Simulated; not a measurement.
# RbSnAu under changes of volume

One of the cells (27.960 Å³/atom); the others are scaled copies at fixed shape and fractional positions:

```
CELL_PARAMETERS angstrom
4.31466 0.00000 0.00000
0.00000 4.31466 0.00000
0.00000 0.00000 4.50577
ATOMIC_POSITIONS crystal
Rb 0.00000 0.00000 0.00000
Sn 0.50000 0.50000 0.50000
Au 0.50000 0.50000 0.00000
```

The cell was built by a generator and needn't be a form met in nature.

```yaml
Program: an electronic-structure code
Functional: PBE
Potentials_or_basis: all-electron LAPW, scalar-relativistic
Cutoff: 437 eV (chosen from the basis error)
Basis_error_allowed: 0.001 eV/atom
k_mesh: 6 × 6 × 6
Occupations: fermi-dirac, width 0.05 eV
Spin: no spin polarisation
```

```csv
volume (Å³/atom),energy over the lowest point (meV/atom),pressure (GPa)
26.283,596.80,37.5
26.842,471.85,34.1
27.401,358.31,31.0
27.960,?,?
28.519,161.68,25.5
29.079,76.85,23.1
29.638,0.00,20.9
```

**Question.** What does the run at 27.960 Å³/atom give?

**Answer.** Energy over the lowest point 255.23 meV/atom; pressure 28.1 GPa.

Worked out: A Birch-Murnaghan fit of order 3 (a polynomial in V^(-2/3)) to the other rows has no minimum within the range. It gives 255.24 meV/atom at 27.960 Å³/atom, against the run's 255.23, and -dE/dV = 28.1 GPa, against 28.1.

Energies are extrapolated to zero smearing.

Run times: 7 timed runs behind this (PBE single point; inputs of 3 atoms) took 39 to 40 s of wall time each (median 40 s), on 2 threads of Arm Neoverse V2. Launch command: `dft run input.yaml --threads 2 --pin off --max-ram 6144MiB --backend cpu --events-out ev --progress --plain --runs-dir out`. The hosts were shared, so the times are rough. The program was a development build.
